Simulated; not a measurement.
Theory: DFT PBE, scalar-relativistic, plane waves, PAW. All cells share a 420 eV cutoff and Γ-centred k meshes spaced at most about 0.3 Å⁻¹ (about 0.25 or finer for metals, 2π included). Spin is collinear.

Temperature and zero-point effects are left out.

Problem. Which of these relaxed structures of GdOsS₃ is the lowest in energy?
A.
(parallel moments up to 6.9 μB, with smaller opposite ones on Os)
Space group P-6m2 (No. 187). a = 3.933 Å, b = 3.933 Å, c = 9.661 Å, α = 90.00°, β = 90.00°, γ = 120.00°
```
atom  site  symmetry       x       y       z
  Gd    1b      -6m2  0.0000  0.0000  0.5000
   S    2g       3m. 0.0000  0.0000  0.2420
   S    1e      -6m2  0.6667  0.3333  0.0000
  Os    1a      -6m2  0.0000  0.0000  0.0000
```

B.
(parallel moments up to 6.8 μB)
Space group Pm-3m (No. 221). a = 4.681 Å, b = 4.681 Å, c = 4.681 Å, α = 90.00°, β = 90.00°, γ = 90.00°
```tsv
atom	site	symmetry	x	y	z
Gd	1a	m-3m	0.0000	0.0000	0.0000
Os	1b	m-3m	0.5000	0.5000	0.5000
S	3c	4/mm.m	0.0000	0.5000	0.5000
```

Solution. B. The other, A, lies 0.43 eV/atom higher. Forms: B cubic perovskite type, Pm-3m; A P-6m2. Counting S atoms around Gd and Os (those within 1.25 times the shortest such distance or 1.15 times the sum of covalent radii): B has Gd 12, Os 6; A has Gd 2, Os 5. Both come from invented guesses.

These runs have no spin–orbit coupling, which can matter for Os. The 4f shell of Gd is treated without a Hubbard U, which places its levels poorly. The magnetic state reached may not be the lowest. Cells relaxed within their symmetry can be saddle points. Some types were kept out of the candidates beforehand, so the set may lack a known form.
